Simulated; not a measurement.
Is this Zr2Ti3C5 stable against decomposition?

Level of theory: DFT PBE, scalar-relativistic, plane waves, PAW. All cells share a 420 eV cutoff and Γ-centred k meshes spaced at most about 0.3 Å⁻¹ (about 0.25 or finer for metals, 2π included). No spin polarisation.

Formation energies are uncorrected and refer to the elements' standard structures at the same level.

Temperature and zero-point effects are left out. The reference form of C is held partly by dispersion forces, which this level lacks.

The competitors are the elements and 10 reference phases of this chemical system (from databases or known types, among them Ti2C, Ti3C2, Ti8C5, TiC, Zr10C9, ZrC, ZrTi, ZrTi2), relaxed at the same level; other known phases may be missing.

The candidate was reached from: Zr and Ti ordered on rock salt sites.

```
CELL_PARAMETERS angstrom
1.59190 0.91908 12.92013
-1.59190 0.91908 12.92013
0.00000 -1.83817 12.92013
ATOMIC_POSITIONS crystal
Zr 0.20258 0.20258 0.20258
Zr 0.79742 0.79742 0.79742
Ti 0.39653 0.39653 0.39653
Ti 0.00000 0.00000 0.00000
Ti 0.60347 0.60347 0.60347
C 0.69827 0.69827 0.69827
C 0.30173 0.30173 0.30173
C 0.90521 0.90521 0.90521
C 0.50000 0.50000 0.50000
C 0.09479 0.09479 0.09479
```

**Question.** Where does it stand against these competitors?

**Answer.** Not stable. Its formation energy is -0.782 eV/atom. The lowest competing mixture at this composition is this:

```
phase      space group         source  share of atoms  ΔE_f (eV/atom)
  TiC  Fm-3m (No. 225)  textbook type          0.6000          -0.831
  ZrC  Fm-3m (No. 225)  textbook type          0.4000          -0.858
```

The mixture lies at -0.842 eV/atom, and the candidate lies 60 meV/atom above it. The candidate matches no cell in the subsets of the Crystallography Open Database and the Materials Project at hand. It is metastable at best. Whether it is a true minimum wasn't tested by phonons.
